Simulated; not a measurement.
## Structures of RbSi: which is lowest?

Plane-wave DFT with scalar-relativistic PAW potentials, cutoff 420 eV, Γ-centred meshes chosen by cell and gap, Gaussian smearing with energies taken to zero width. Every cell was relaxed (cell and atoms) in a run of its own, within the symmetry of its start. Functional: PBE.

Relaxed structures (starts from databases or built by putting these elements on another compound's sites):
A. Fd-3m, 4 atoms in the computed cell, a = 7.908 Å; sites (symmetry × multiplicity) Rb -43m × 8, Si -43m × 8; start: built
B. Pnma, 8 atoms in the computed cell, a = 10.291 Å, b = 3.927 Å, c = 7.104 Å; sites (symmetry × multiplicity) Rb .m. × 4, Si .m. × 4; start: built

Question: Rank them by energy. Could pressure change the order?

Answer:
```tsv
structure	group	E − E(lowest) (meV/atom)	V (Å³/atom)	gap on mesh (eV)
B	Pnma	0.0	35.89	0.00
A	Fd-3m	573	30.91	0.00
```

B is lowest, 573 meV/atom under A. A is denser by 4.98 Å³/atom, so pressure favours it: ΔE/ΔV, with ΔE in eV and 1 eV/Å³ = 160.2 GPa, gives about 18 GPa for equal enthalpy if both cells were rigid; at such pressures compression changes ΔV much, so this is a scale only. Other structures may lie lower than all of these, and vibrations aren't counted.

Of two timed runs behind this (PBE cell relaxation; inputs of 4 to 8 atoms), the shorter took 34 s of wall time and the longer 6 min, on one thread of Intel Xeon Platinum 8259CL (Skylake/Cascade Lake). Launch command: `dft run input.yaml --threads 1 --pin off --max-ram 2560MiB --backend cpu --events-out ev --progress --plain --runs-dir out`. The hosts were shared with other jobs. The program was a development build.
